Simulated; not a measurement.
Steps from a short run of molecular dynamics on a 2×2×1 supercell (16 atoms) of Ga2SbP (ordering on wurtzite), relaxed with r2SCAN; forces from PBEsol in a plane-wave code, 3×3×2 mesh, Fermi-Dirac smearing of 0.146 eV, a Langevin thermostat at fixed volume, set at 1700 K. Spin polarisation is off, nuclei are classical, and the run is far too short for thermal averages. The structure comes from a prototype and may be hypothetical.

Cell vectors in Å:
```
 8.1710  0.0000  0.0000
-4.0855  7.0763  0.0000
 0.0000  0.0000  6.7573
```

Task: At 6 fs the positions in Å are
```
P    2.011   1.231  -0.074
Sb  -0.005   2.368   3.344
Ga   2.069   1.153   4.429
Ga  -0.042   2.360   0.668
P   -0.012   4.729  -0.025
Sb  -2.045   5.892   3.330
Ga  -0.008   4.742   4.400
Ga  -2.031   5.878   0.676
P    6.193   1.195   0.019
Sb   4.098   2.335   3.348
Ga   6.134   1.161   4.339
Ga   4.078   2.391   0.727
P    4.024   4.719   0.031
Sb   2.026   5.920   3.410
Ga   4.095   4.682   4.407
Ga   2.054   5.904   0.731
```
What are the forces, and how far does the free energy (smearing included) lie above that of step 0, with the atoms on their sites?

Result: 13.5 meV an atom; forces in eV/Å:
```
P    0.240  -0.328   1.268
Sb   0.408   0.003  -0.070
Ga  -0.268   0.165  -1.018
Ga   0.450   0.273   0.202
P    0.102  -0.009   0.373
Sb  -0.132   0.028   0.101
Ga  -0.117  -0.242  -0.203
Ga  -0.266   0.303  -0.127
P   -0.846  -0.169  -0.439
Sb  -0.282   0.087   0.106
Ga   0.185   0.461   0.729
Ga   0.040  -0.253  -0.357
P    0.554   0.000  -0.124
Sb   0.323  -0.657  -0.486
Ga  -0.115   0.191  -0.020
Ga  -0.275   0.145   0.064
```

Task: At 12 fs the positions in Å are
```
P    1.974   1.283  -0.139
Sb  -0.008   2.374   3.334
Ga   2.088   1.126   4.461
Ga  -0.086   2.359   0.628
P   -0.019   4.746  -0.033
Sb  -2.052   5.893   3.306
Ga  -0.024   4.778   4.410
Ga  -2.032   5.856   0.649
P    6.246   1.213   0.028
Sb   4.104   2.319   3.337
Ga   6.136   1.137   4.300
Ga   4.078   2.414   0.737
P    3.964   4.699   0.063
Sb   2.020   5.947   3.454
Ga   4.110   4.648   4.439
Ga   2.068   5.911   0.748
```
What are the forces, and how far does the free energy (smearing included) lie above that of step 0, with the atoms on their sites?

Result: 50.4 meV an atom; forces in eV/Å:
```
P    0.404  -0.508   2.572
Sb   0.613   0.083  -0.106
Ga  -0.359   0.255  -2.215
Ga   1.138   0.740   0.575
P    0.150  -0.073   0.489
Sb  -0.274   0.013   0.211
Ga  -0.114  -0.505  -0.374
Ga  -0.480   0.529  -0.129
P   -1.786  -0.586  -0.854
Sb  -0.475   0.112   0.246
Ga   0.363   1.208   1.195
Ga  -0.010  -0.536  -0.482
P    1.086   0.123  -0.320
Sb   0.549  -1.551  -0.893
Ga  -0.243   0.371  -0.164
Ga  -0.562   0.327   0.251
```

Task: At 18 fs the positions in Å are
```
P    1.933   1.309  -0.166
Sb  -0.001   2.372   3.327
Ga   2.102   1.101   4.481
Ga  -0.124   2.356   0.586
P   -0.038   4.754  -0.045
Sb  -2.060   5.893   3.289
Ga  -0.045   4.806   4.417
Ga  -2.040   5.831   0.626
P    6.262   1.222   0.022
Sb   4.110   2.306   3.332
Ga   6.142   1.126   4.268
Ga   4.079   2.434   0.744
P    3.935   4.683   0.093
Sb   2.018   5.974   3.494
Ga   4.125   4.622   4.481
Ga   2.092   5.924   0.754
```
What are the forces, and how far does the free energy (smearing included) lie above that of step 0, with the atoms on their sites?

Result: 87.8 meV an atom; forces in eV/Å:
```
P    0.545  -0.535   3.215
Sb   0.703   0.226  -0.207
Ga  -0.337   0.283  -2.847
Ga   1.655   1.138   0.918
P    0.319  -0.119   0.651
Sb  -0.410  -0.033   0.236
Ga  -0.009  -0.688  -0.569
Ga  -0.610   0.694  -0.040
P   -2.423  -0.913  -1.077
Sb  -0.613   0.186   0.343
Ga   0.468   1.904   1.520
Ga  -0.083  -0.834  -0.499
P    1.360   0.237  -0.466
Sb   0.656  -2.457  -1.238
Ga  -0.337   0.484  -0.384
Ga  -0.882   0.427   0.442
```

Task: At 36 fs the positions in Å are
```
P    1.847   1.342  -0.046
Sb   0.067   2.348   3.273
Ga   2.138   1.061   4.431
Ga  -0.166   2.374   0.489
P   -0.086   4.765  -0.010
Sb  -2.103   5.900   3.219
Ga  -0.113   4.850   4.439
Ga  -2.111   5.801   0.593
P    6.177   1.152  -0.155
Sb   4.112   2.265   3.312
Ga   6.175   1.177   4.171
Ga   4.092   2.509   0.720
P    3.928   4.644   0.137
Sb   2.032   5.994   3.590
Ga   4.143   4.596   4.633
Ga   2.075   5.985   0.785
```
What are the forces, and how far does the free energy (smearing included) lie above that of step 0, with the atoms on their sites?

Result: 103.4 meV an atom; forces in eV/Å:
```
P    1.379  -1.025   0.399
Sb   0.532   0.743  -0.213
Ga  -0.679   0.547  -0.401
Ga   0.327   0.643   1.005
P    0.373  -0.059   0.350
Sb  -0.554  -0.512   0.774
Ga   0.226  -0.853  -0.735
Ga  -0.417   0.885  -0.020
P   -1.337   0.242   0.009
Sb  -0.593   0.949   0.306
Ga   0.610   1.972   1.319
Ga  -0.150  -2.153  -0.087
P    0.743   1.448  -0.066
Sb   0.535  -3.074  -1.468
Ga  -0.218   0.276  -1.776
Ga  -0.775  -0.029   0.606
```

Task: At 48 fs the positions in Å are
```
P    1.825   1.336   0.035
Sb   0.147   2.376   3.219
Ga   2.153   1.053   4.403
Ga  -0.180   2.407   0.477
P   -0.083   4.786   0.076
Sb  -2.165   5.907   3.181
Ga  -0.135   4.893   4.440
Ga  -2.172   5.817   0.595
P    6.068   1.079  -0.265
Sb   4.132   2.254   3.313
Ga   6.211   1.285   4.163
Ga   4.099   2.534   0.717
P    3.963   4.687   0.156
Sb   2.027   5.975   3.614
Ga   4.122   4.609   4.671
Ga   2.053   6.060   0.847
```
What are the forces, and how far does the free energy (smearing included) lie above that of step 0, with the atoms on their sites?

Result: 102.0 meV an atom; forces in eV/Å:
```
P    1.482  -0.988  -0.528
Sb   0.147   0.757   0.145
Ga  -0.710   0.546   0.388
Ga  -0.469   0.053   0.609
P    0.094   0.106  -0.447
Sb  -0.361  -0.685   1.271
Ga   0.004  -0.867  -0.258
Ga   0.235   0.936  -0.175
P   -0.347   1.321   1.076
Sb  -0.798   1.210   0.155
Ga   1.009   0.375   0.496
Ga  -0.217  -2.171  -0.108
P    0.009   1.274   0.124
Sb   0.583  -1.384  -1.100
Ga  -0.130   0.127  -2.101
Ga  -0.531  -0.607   0.453
```

Task: At 54 fs the positions in Å are
```
P    1.822   1.331   0.077
Sb   0.186   2.391   3.194
Ga   2.154   1.047   4.382
Ga  -0.192   2.423   0.463
P   -0.091   4.809   0.128
Sb  -2.205   5.906   3.178
Ga  -0.140   4.900   4.451
Ga  -2.183   5.831   0.590
P    6.012   1.048  -0.296
Sb   4.154   2.261   3.312
Ga   6.240   1.337   4.163
Ga   4.092   2.529   0.706
P    3.981   4.732   0.173
Sb   2.022   5.962   3.625
Ga   4.105   4.621   4.662
Ga   2.043   6.089   0.891
```
What are the forces, and how far does the free energy (smearing included) lie above that of step 0, with the atoms on their sites?

Result: 103.8 meV an atom; forces in eV/Å:
```
P    1.405  -0.889  -0.874
Sb   0.015   0.765   0.277
Ga  -0.563   0.614   0.678
Ga  -0.600  -0.102   0.504
P    0.144   0.030  -0.777
Sb  -0.130  -0.761   1.303
Ga  -0.187  -0.800  -0.125
Ga   0.418   1.043  -0.079
P   -0.097   1.585   1.327
Sb  -0.986   1.141   0.110
Ga   1.116  -0.201   0.281
Ga  -0.237  -1.769  -0.162
P   -0.295   0.718  -0.101
Sb   0.542  -0.684  -0.943
Ga  -0.114   0.054  -1.736
Ga  -0.432  -0.746   0.318
```

The PBEsol dynamics run behind this (16 atoms in its input) took 7.3 min of wall time on 4 threads of Arm Neoverse N1, with a peak memory of 1.7 GiB. Command: `dft run input.yaml --threads 4 --pin off --max-ram 3686MiB --backend cpu --events-out ev --progress --plain --runs-dir out`. The host was shared with other jobs. The program was a development build.
